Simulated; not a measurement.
The system is WC.

```
W C
1.0
     1.64035   -2.11804    0.00000
     1.64035    2.11804    0.00000
     0.00000    0.00000    4.30942
W C
1 1
Direct
  0.50000 0.50000 0.50000
  0.00000 0.00000 0.00000
```

The cell was built by a generator and needn't be a form met in nature.

Base run:

```yaml
Program: an electronic-structure code
Functional: BLYP
Potentials_or_basis: built-in PAW
Cutoff: 420 eV
Density_cutoff: 1680 eV
k_mesh: 10 × 10 × 6
Occupations: fermi-dirac, width 0.05 eV
Spin: no spin polarisation
```

Its results: band gap on the k mesh none (metal or under the smearing width); pressure -24.6 GPa.

Question: The run is repeated on the same cell with these changes: functional from BLYP to RPBE. What comes out?

Answer: Band gap on the k mesh none (metal or under the smearing width); pressure -29.5 GPa.

Caveats: the potentials were made for another functional, which shifts forces and pressure; the PAW data sets come from PBE, with cores solved anew for the run's functional, which leaves a small shift of forces and pressure; so large a pressure means that the cell lies far from this level's equilibrium, or that cutoff or potentials fall short (some runs); the pressure on the cell as given is tens of GPa (some runs).

Not every run made on this cell is shown here.

Wall times with 2 atoms in the input: RPBE band structure, 1.1 s on 2 threads of AMD EPYC 9R45 (Zen 5); BLYP band structure, 2.3 s on 2 threads of Arm Neoverse V2. Launch command: `dft run input.yaml --threads 2 --pin off --max-ram 5632MiB --backend cpu --events-out ev --progress --plain --runs-dir out`. Each time covers all that its run computed. The hosts were shared with other jobs. The program was a development build.
